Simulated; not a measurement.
**SnF4**

Level of theory: DFT, PBE, scalar-relativistic, no spin polarisation; plane waves to 420 eV with PAW datasets, 10×10×10 k-mesh, Gaussian smearing of 0.05 eV; PAW files: the program's generated set soft_2.

```cif
data_structure
_symmetry_space_group_name_H-M 'P 1'
_symmetry_Int_Tables_number 1
_cell_length_a 5.2767
_cell_length_b 5.2767
_cell_length_c 5.2767
_cell_angle_alpha 133.560
_cell_angle_beta 133.560
_cell_angle_gamma 67.777
_cell_volume 75.84
loop_
_atom_site_label
_atom_site_type_symbol
_atom_site_fract_x
_atom_site_fract_y
_atom_site_fract_z
_atom_site_occupancy
Sn1 Sn 0.00000 0.00000 0.00000 1
F1 F 0.50000 0.00000 0.50000 1
F2 F 0.00000 0.50000 0.50000 1
F3 F 0.21674 0.21674 0.00000 1
F4 F 0.78326 0.78326 0.00000 1
```

The Crystallography Open Database holds a cell of this formula and space group, from which this one stands far in volume, proportions or bonds. The database's entry of this formula in the relaxed cell's space group, I4/mmm, has axes of 4.050 × 4.050 × 7.930 Å and 13.01 Å³/atom (1962), the relaxed one 4.161 × 4.161 × 8.761 Å and 15.17.

The geometry was relaxed with PBE and stays fixed; the gap of the first row includes a band path, the others are on their meshes. A negative pressure means that the level wants a smaller cell.

```tsv
level	k-mesh	gap (eV)	P (GPa)	rough cost (core-min)
PBE	10×10×10	3.25	0.0	–
```

Q: And under PBE with spin–orbit coupling (10×10×10): gap, pressure?

A: Gap 3.26 eV, pressure 0.0 GPa; cost about 60 core-seconds.

Q: What do the gap and the pressure become under LDA (10×10×10)?

A: Gap 3.03 eV, pressure -7.1 GPa; cost roughly 8 core-seconds.

Q: What do the gap and the pressure become under HSE06 (6×6×6)?

A: Gap 5.40 eV, pressure -4.9 GPa; cost of the order of 100 core-seconds.

Q: And under PBEsol (10×10×10): gap, pressure?

A: Gap 3.17 eV, pressure -3.3 GPa; cost about 8 core-seconds.

Q: Give the gap and the pressure for r²SCAN (10×10×10, 500 eV).

A: Gap 3.97 eV, pressure -5.1 GPa; cost of the order of 17 core-seconds.

**Reading the ladder.**

The pressures rise from LDA over PBEsol to PBE. The gradient terms favour an uneven density and so weaken the binding; PBEsol's are smaller than PBE's, and LDA has none.

Spin–orbit coupling leaves the gap on the mesh nearly as it is, so the states at the edges carry little orbital momentum on heavy atoms, or both edges shift alike.

HSE06 widens the gap from 3.25 to 5.40 eV (meshes differ): its quarter of short-range exact exchange removes part of the self-interaction that holds occupied states too high in PBE.

Semilocal functionals underestimate band gaps, commonly by a third or more. The structure is built of weakly bound layers, and this functional has no dispersion term, so their spacing and all that hangs on it (volume, the soft elastic constants, low modes, dielectric constants) are poorly given.

The hybrid's mesh is coarser. The hybrid's pressure is less tightly converged. Pressures are a third of the stress tensor's trace; costs are rough, on shared cores (Intel(R) Xeon(R) 6975P-C (Granite Rapids)).
